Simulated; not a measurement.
System: MnH$_{4}$Br$_{2}$O$_{2}$ (parent space group No. 12, strained and rattled), 9 atoms in the cell.

Level of theory: PBE, all-electron LAPW, point nucleus in a development build.

k-mesh 3×2×2 Γ-centred; Fermi–Dirac smearing of 0.15 eV; starting moments Mn1 5 μB.

```
CELL_PARAMETERS angstrom
-0.68992 0.00158 3.87872
4.09492 -4.48778 0.03854
4.01178 4.41281 0.02689
ATOMIC_POSITIONS crystal
Mn 0.81617 0.64827 0.12658
H 0.66869 0.87517 0.73851
H 0.95974 0.04167 0.90958
H 0.67042 0.25996 0.35824
H 0.96718 0.43011 0.52412
Br 0.23552 0.40181 0.88504
Br 0.39424 0.89614 0.37492
O 0.80995 0.41092 0.38022
O 0.81682 0.89118 0.89173
```

Task: Would the cell expand or shrink if it were free to relax?

Result: The pressure is -2.09 GPa, so at these settings the cell is stretched and would shrink.

Task: Which atom feels the largest force? Give all forces.

Result: H2, 1.184 eV/Å.

```json
{"atom": "Mn1", "Fx (eV/Å)": "0.075", "Fy (eV/Å)": "0.199", "Fz (eV/Å)": "0.007", "moment (μB)": "3.61"}
{"atom": "H2", "Fx (eV/Å)": "0.706", "Fy (eV/Å)": "0.635", "Fz (eV/Å)": "0.707", "moment (μB)": "0.00"}
{"atom": "H3", "Fx (eV/Å)": "-0.592", "Fy (eV/Å)": "0.531", "Fz (eV/Å)": "-0.539", "moment (μB)": "0.00"}
{"atom": "H4", "Fx (eV/Å)": "0.639", "Fy (eV/Å)": "-0.308", "Fz (eV/Å)": "0.598", "moment (μB)": "0.00"}
{"atom": "H5", "Fx (eV/Å)": "-0.295", "Fy (eV/Å)": "0.070", "Fz (eV/Å)": "-0.282", "moment (μB)": "0.00"}
{"atom": "Br6", "Fx (eV/Å)": "0.324", "Fy (eV/Å)": "0.035", "Fz (eV/Å)": "0.081", "moment (μB)": "0.03"}
{"atom": "Br7", "Fx (eV/Å)": "-0.273", "Fy (eV/Å)": "0.039", "Fz (eV/Å)": "-0.042", "moment (μB)": "0.03"}
{"atom": "O8", "Fx (eV/Å)": "-0.398", "Fy (eV/Å)": "-0.164", "Fz (eV/Å)": "-0.346", "moment (μB)": "0.02"}
{"atom": "O9", "Fx (eV/Å)": "-0.186", "Fy (eV/Å)": "-1.037", "Fz (eV/Å)": "-0.184", "moment (μB)": "0.02"}
```
Site moments are counted near each atom and needn't add up to the net moment.

Task: What net moment does the cell keep?

Result: 5.00 μB per cell.

The k-mesh is modest, so these values aren't fully converged in k. One magnetic order was tried; another may lie lower.
